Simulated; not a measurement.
Level of theory: DFT PBE, scalar-relativistic, plane waves, PAW. Settings: cutoff 420 eV, Γ-centred meshes spaced at most about 0.3 Å⁻¹ (2π included), Gaussian smearing. No spin polarisation in the final relaxations.

Temperature and zero-point effects are left out.

Two relaxed structures of LiBH4:

1.

Space group P6_3mc (No. 186). a = 4.929 Å, b = 4.929 Å, c = 7.879 Å, α = 90.00°, β = 90.00°, γ = 120.00°
| atom | site | symmetry | x | y | z |
| --- | --- | --- | --- | --- | --- |
| Li | 2b | 3m. | 0.3333 | 0.6667 | 0.9318 |
| B | 2b | 3m. | 0.6667 | 0.3333 | 0.0503 |
| H | 6c | .m. | 0.9349 | 0.4675 | 0.9980 |
| H | 2b | 3m. | 0.3333 | 0.6667 | 0.7047 |

2.

Space group Cc (No. 9). a = 4.161 Å, b = 7.423 Å, c = 6.696 Å, α = 90.00°, β = 99.22°, γ = 90.00°
```
atom  site  symmetry       x       y       z
  Li    4a         1  0.5605  0.1419  0.9277
   B    4a         1  0.9902  0.3323  0.0506
   H    4a         1  0.2035  0.4310  0.1370
   H    4a         1  0.8264  0.4070  0.9057
   H    4a         1  0.1075  0.1949  0.9917
   H    4a         1  0.3031  0.2119  0.6665
```

**Question.** Which is lower in energy, and by how much?

**Answer.** Cell 2 is lower, by 80 meV/atom. Cell 1 has space group P6_3mc (No. 186), 13.8 Å³/atom and a gap of 6.59 eV on its mesh; cell 2 has space group Cc (No. 9), 8.5 Å³/atom and a gap of 6.60 eV. Counting H atoms around B and Li (those within 1.25 times the shortest such distance or 1.15 times the sum of covalent radii), cell 1 has Li 4, B 4 and cell 2 has Li 8, B 4. The denser one is the lower, and pressure would at first widen the difference. Both come from invented guesses. The part of the Crystallography Open Database at hand lists LiBH4 in space groups No. 40, 62, 186; sharing a group (P6_3mc) doesn't make a cell the listed structure.

Kohn–Sham gaps at this level usually fall short of measured ones. With hydrogen, zero-point motion can shift such differences by 10 meV/atom or more. Cells relaxed within their symmetry can be saddle points. The Cc cell of LiBH4 came from shaking the P6_3mc one.

Of two of the runs behind this (PBE cell relaxation; inputs of 12 atoms), the shorter took 29 s of wall time and the longer 84 s, on one thread of Arm Neoverse V1. Launch command: `dft run input.yaml --threads 1 --pin off --max-ram 2560MiB --backend cpu --events-out ev --progress --plain --runs-dir out`. The hosts were shared with other jobs. The program was a development build.
